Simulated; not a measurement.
Structure search: one TaTeP candidate

Method: DFT PBE, scalar-relativistic, plane waves, PAW. Cutoff 420 eV, Gaussian smearing, Γ-centred meshes. Cell and atoms relax first on a coarse mesh and then on a finer one. In between, the cell is made exact in the group found at 0.06 Å. In metals the finer mesh still leaves noise of several meV/atom or more. The steps can't lower the symmetry of their start. No spin polarisation.

A trial structure of TaTeP was built thus: ordered mixture on the anion sites of rutile (Cmmm, No. 65) (occupants of the shared sites, in ratio, P: 2, Te: 2). Its size is a rough estimate.

```yaml
crystal:
  lattice:
    - [4.06846, -4.06846, 0.00000]
    - [4.06846, 4.06846, 0.00000]
    - [0.00000, 0.00000, 3.73988]
  atoms:
    - { symbol: Ta, position: [0.00000, 0.00000, 0.00000] }
    - { symbol: Ta, position: [0.50000, 0.50000, 0.50000] }
    - { symbol: Te, position: [0.80500, 0.80500, 0.50000] }
    - { symbol: Te, position: [0.19500, 0.19500, 0.50000] }
    - { symbol: P, position: [0.69500, 0.30500, 0.00000] }
    - { symbol: P, position: [0.30500, 0.69500, 0.00000] }
```

Energies over the elements count from the elements' standard structures at the same level, with no fitted energy shifts. The references include black phosphorus.

Question: Which structure results?

Answer: The symmetry stays Cmmm (No. 65). The volume per atom grows by 18.2 %, from 20.6 to 24.4 Å³. The shortest distance goes from 2.45 Å (Ta–P and Ta–Te) to 2.47 Å (Ta–P). The energy falls by about 0.72 eV/atom (the start's value is from the coarse mesh). The end is written in a standard setting, so origin, axes and order of atoms can differ from the start's. Conventional cell: a = 8.595 Å, b = 9.889 Å, c = 3.443 Å. Ta on its first site is surrounded by 2 P at 2.53 Å and 4 Te at 2.73 Å; Ta on its second site is surrounded by 4 P at 2.47 Å and 2 Te at 2.82 Å; Te has 3 Ta at 2.73–2.82 Å; around P lie 3 Ta at 2.47–2.53 Å.

```cif
data_structure
_symmetry_space_group_name_H-M 'Cmmm'
_symmetry_Int_Tables_number 65
_cell_length_a 8.5949
_cell_length_b 9.8890
_cell_length_c 3.4426
_cell_angle_alpha 90.000
_cell_angle_beta 90.000
_cell_angle_gamma 90.000
_cell_volume 292.60
loop_
_atom_site_label
_atom_site_type_symbol
_atom_site_symmetry_multiplicity
_atom_site_Wyckoff_symbol
_atom_site_fract_x
_atom_site_fract_y
_atom_site_fract_z
_atom_site_occupancy
Ta1 Ta 2 a 0.00000 0.00000 0.00000 1
Ta2 Ta 2 c 0.50000 0.00000 0.50000 1
Te1 Te 4 j 0.50000 0.28565 0.50000 1
P1 P 4 g 0.70598 0.00000 0.00000 1
```

Question: How does it come out in energy, and is it a metal?

Answer: The energy over the elements is −0.17 eV/atom and the gap on the 6×6×12 mesh of the 6-atom cell is 0 eV (a metal).

Whether it is stable depends on the other phases of the system, which aren't compared here.

The last run used Gaussian smearing of 0.10 eV. These runs have no spin–orbit coupling, which can matter for Ta and Te. The reference forms of P and Te are held partly by dispersion forces, which this level lacks. A structure relaxed within its symmetry needn't be a true minimum.

Wall times with 6 atoms in the input, where recorded: PBE single point, 19 s; PBE cell relaxation (2 runs), 3.7 to 4.6 min each. They ran on one thread of Intel Xeon at 2.5 GHz (Skylake/Cascade Lake). Launch command: `dft run input.yaml --threads 1 --pin off --max-ram 2560MiB --backend cpu --events-out ev --progress --plain --runs-dir out`. This isn't a like-for-like benchmark. The hosts were shared, and the program was a development build.
